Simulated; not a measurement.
AgF as a honeycomb monolayer was relaxed with 5 functionals in a PAW code, cell and atoms free, the symmetry of the start kept (meshes: PBE 12×12×1, r2SCAN 12×12×1, PBEsol 12×12×1, LDA 12×12×1, HSE06 6×6×1). Simulation only: spin-unpolarised, and no claim that this is the phase found in nature.

The r2SCAN result:
```yaml
crystal:
  lattice:
    - [3.86940, 0.00000, 0.00000]
    - [-1.93470, 3.35100, 0.00000]
    - [0.00000, 0.00000, 24.60000]
  atoms:
    - { symbol: Ag, position: [0.33333, 0.66667, 0.33333] }
    - { symbol: F, position: [0.66667, 0.33333, 0.33333] }
```
The sheet repeats along a and b alone.

In-plane lattice: a = 3.869 Å, b = 3.869 Å, γ = 120.0°; thickness between the outer nuclei 0.00 Å. Around Ag lie 3 F at 2.23 Å; around F lie 3 Ag at 2.23 Å.

Question: What lattice does PBE give?

Answer: a = 3.931 Å; the area differs by +3.2 % from r2SCAN's. Ag has 3 F at 2.27 Å; F has 3 Ag at 2.27 Å.

Question: What lattice does LDA give?

Answer: a = 3.768 Å; the area differs by -5.2 % from r2SCAN's. Ag has 3 F at 2.18 Å; F has 3 Ag at 2.18 Å.

Question: Held at the r2SCAN cell, what mean stress do LDA and PBE find, and does its sign point to their own minimum?

Answer: Yes. LDA -1.58 N/m, and its relaxed area is -5.2 % from r2SCAN's; PBE +0.88 N/m, and its relaxed area is +3.2 % from r2SCAN's. Compression counts positive, so a positive stress asks for a larger cell.

Run times: 7 timed runs behind this (inputs of 2 atoms) took 4.9 s to 1.8 min of wall time each (median 26 s), on 2 threads of AMD EPYC 7R13 (Zen 3), plus one NVIDIA H100 GPU for 5 of the runs. For example: LDA single point, 4.9 s on 2 threads; PBE relaxation, 1.8 min on one NVIDIA H100 GPU, with 2 threads. This isn't a like-for-like benchmark. The hosts were shared with other jobs. The program was a development build.
